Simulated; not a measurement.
# zincblende-structured YC

Level of theory: DFT, PBE, scalar-relativistic, no spin polarisation; plane waves to 420 eV with PAW datasets, 12×12×12 k-mesh, Gaussian smearing of 0.05 eV. The datasets are the program's generated set soft_2.

Space group F-43m (No. 216). a = 5.449 Å, b = 5.449 Å, c = 5.449 Å, α = 90.00°, β = 90.00°, γ = 90.00°
```
atom  site  symmetry       x       y       z
   Y    4a      -43m  0.0000  0.0000  0.0000
   C    4d      -43m  0.2500  0.2500  0.7500
```

The cell came from substitution into a structure type; whether the compound takes it is for experiment to say.

Q: Which orbitals carry the states at the Fermi level, and how many states are there?

A: Within 0.1 eV of it: C 2p 74 %, Y 4d 23 % (shares among the projected shells). The density of states at the Fermi level is about 2.1 states/eV per cell, averaged over 0.3 eV.

Density of states (tetrahedra, averaged over 0.5 eV; states/eV per cell of 2 atoms; energy in eV from the Fermi level; projections on Löwdin-orthogonalised atomic orbitals, summed over sites):

```csv
E,total,C 2p,Y 4d,Y 5s,Y 4p,C 2s
-2.10,0.68,0.34,0.27,0.05,0.00,0.00
-1.60,2.33,1.27,0.75,0.22,0.04,0.03
-1.10,1.18,0.72,0.35,0.05,0.03,0.01
-0.60,4.15,2.62,1.37,0.08,0.05,0.01
-0.10,2.33,1.65,0.58,0.03,0.04,0.00
0.40,1.34,1.11,0.17,0.01,0.04,0.00
0.90,0.00,0.00,0.00,0.00,0.00,0.00
1.40,0.00,0.00,0.00,0.00,0.00,0.00
1.90,0.49,0.02,0.40,0.01,0.00,0.02
2.40,0.81,0.08,0.64,0.03,0.01,0.02
2.90,0.73,0.10,0.55,0.03,0.00,0.01
3.40,0.75,0.10,0.55,0.05,0.00,0.02
3.90,0.88,0.09,0.65,0.06,0.00,0.03
```

The calculation's cell holds 15 valence electrons, an odd number. Without magnetic order each band takes two, so one stays part-filled and the crystal must be a metal. (Only strong correlation, outside this picture, could make a Mott insulator of it.)

Spin polarisation wasn't tried.

The PBE single point behind this (2 atoms in its input) needed 14 s of wall time on 2 threads of Arm Neoverse V2, with a peak memory of 0.35 GiB. Launch command: `dft run input.yaml --threads 2 --pin off --max-ram 2662MiB --backend cpu --events-out ev --progress --plain --runs-dir out`. The host was shared, and the program was a development build.
